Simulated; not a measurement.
All numbers below come from DFT PBE, scalar-relativistic, plane waves, PAW. All cells share a 420 eV cutoff and Γ-centred k meshes spaced at most about 0.3 Å⁻¹ (about 0.25 or finer for metals, 2π included). No spin polarisation.

All energies are static (0 K, no zero-point motion).

Question: Which of these relaxed structures of In5TeMo2 is the lowest in energy?
A.

```xyz
16
Lattice="4.9510 -4.9694 0.0000 4.9510 4.9694 0.0000 0.0000 0.0000 8.1466" Properties=species:S:1:pos:R:3 pbc="T T T"
In    2.4755   -2.4847    4.0733
In    2.4755    2.4847    4.0733
In    4.9510    1.6801    2.0808
In    4.9510    1.6801    6.0658
In    4.9510   -1.6801    2.0808
In    4.9510   -1.6801    6.0658
In    1.7732    0.0000    2.1814
In    1.7732    0.0000    5.9652
In    8.1289    0.0000    2.1814
In    8.1289    0.0000    5.9652
Te    2.4755    2.4847    0.0000
Te    2.4755   -2.4847    0.0000
Mo    4.9510   -3.6745    4.0733
Mo    4.9510    3.6745    4.0733
Mo    3.6621    0.0000    0.0000
Mo    6.2399    0.0000    0.0000
```

B.

```xyz
8
Lattice="3.2684 0.0000 0.0000 0.0000 3.2684 0.0000 0.0000 0.0000 18.1942" Properties=species:S:1:pos:R:3 pbc="T T T"
In    1.6342    1.6342   16.4004
In    0.0000    0.0000    3.2139
In    1.6342    1.6342    5.7452
In    0.0000    0.0000   13.9690
In    1.6342    1.6342   11.3447
Te    0.0000    0.0000    8.6388
Mo    0.0000    0.0000    0.0540
Mo    1.6342    1.6342    1.3479
```

C.

```xyz
16
Lattice="6.9313 0.0000 0.0000 0.0000 7.1362 0.0000 0.0000 0.0000 8.1165" Properties=species:S:1:pos:R:3 pbc="T T T"
In    0.0000    3.5681    4.0583
In    2.2504    4.7919    6.1300
In    4.6809    2.3444    6.1300
In    2.2504    4.7919    1.9865
In    4.6809    2.3444    1.9865
In    3.4657    0.0000    0.0000
In    5.7161    5.9125    6.0448
In    5.7161    5.9125    2.0718
In    1.2152    1.2237    2.0718
In    1.2152    1.2237    6.0448
Te    3.4657    0.0000    4.0583
Te    0.0000    3.5681    0.0000
Mo    6.0470    0.9401    4.0583
Mo    0.8843    6.1962    4.0583
Mo    4.3499    4.5082    0.0000
Mo    2.5814    2.6280    0.0000
```

Answer: C. The next of these, A, lies 11 meV/atom higher. Forms: C Pnnm; A Cmmm; B P4mm. Counting In or Mo atoms around Te (for each partner element, those within 1.25 times its shortest distance or 1.15 times the sum of covalent radii, where it is the nearest in units of that sum or under 1.3; a plus sign parts groups by distance over the sum of covalent radii; the shortest distance is added where it exceeds 1.18 times the sum of covalent radii): C has Te 2+8; A has Te 2+8+2; B has Te 8 from 3.6 Å. All come from invented guesses. Even the lowest of the cells shown lies +0.08 eV/atom against the elements.

For metals, differences of a few meV/atom aren't resolved. Spin–orbit coupling, which can matter for Te, is left out. Cells relaxed within their symmetry can be saddle points. Some types were kept out of the candidates beforehand, so the set may lack a known form.
